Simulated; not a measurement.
This SnPb3S4 structure is the end of a relaxation. The cell was found from a structure generator's guess, not taken from experiment.

All numbers below come from DFT PBE, scalar-relativistic, plane waves, PAW. Cutoff 420 eV, Γ-centred mesh, Gaussian smearing, no spin polarisation.

```yaml
crystal:
  lattice:
    - [-2.98644, 2.98644, 5.97206]
    - [2.98644, -2.98644, 5.97206]
    - [2.98644, 2.98644, -5.97206]
  atoms:
    - { symbol: Sn, position: [0.50000, 0.50000, 0.00000] }
    - { symbol: Pb, position: [0.75000, 0.25000, 0.50000] }
    - { symbol: Pb, position: [0.25000, 0.75000, 0.50000] }
    - { symbol: Pb, position: [0.00000, 0.00000, 0.00000] }
    - { symbol: S, position: [0.00000, 0.50000, 0.50000] }
    - { symbol: S, position: [0.74589, 0.74589, 0.00000] }
    - { symbol: S, position: [0.50000, 0.00000, 0.50000] }
    - { symbol: S, position: [0.25411, 0.25411, 0.00000] }
```

Energies over the elements count from the elements' standard structures at the same level, with no fitted energy shifts. The references include grey tin.

Question: Find its symmetry and describe it.

Answer: I4/mmm (No. 139), with Sn and Pb ordered on rock salt sites. Conventional cell: a = 5.973 Å, c = 11.944 Å. Sn has 6 S at 2.94–2.99 Å; Pb on a site of symmetry -4m2 has 6 S at 2.99 Å; Pb on a site of symmetry 4/mmm has 6 S at 2.99–3.04 Å; S on a site of symmetry mmm has 4 Pb at 2.99 Å and 2 Sn at 2.99 Å; 1 more site not described.

Question: What is its formation energy per atom?

Answer: −0.51 eV/atom. Whether it is stable depends on the other phases of the system, which aren't compared here.

Question: Is it a metal?

Answer: It can't be told: by band count a gap of 0.02 eV opens on the 10×10×10 mesh, less than the smearing, so the run treats the cell as a metal.

The last run used a 10×10×10 mesh for its 8-atom cell and Gaussian smearing of 0.10 eV. Spin–orbit coupling, which can matter for Pb, is left out. The reference form of S is held partly by dispersion forces, which this level lacks. Symmetry constrained the relaxation, so the result can be a saddle point.

Wall times with 8 atoms in the input, where recorded: PBE single point, 21 s; PBE cell relaxation (2 runs), 5.1 to 6.4 min each. They ran on one thread of Intel Xeon at 2.5 GHz (Skylake/Cascade Lake). Launch command: `dft run input.yaml --threads 1 --pin off --max-ram 2560MiB --backend cpu --events-out ev --progress --plain --runs-dir out`. This isn't a like-for-like benchmark. The hosts were shared, and the program was a development build.
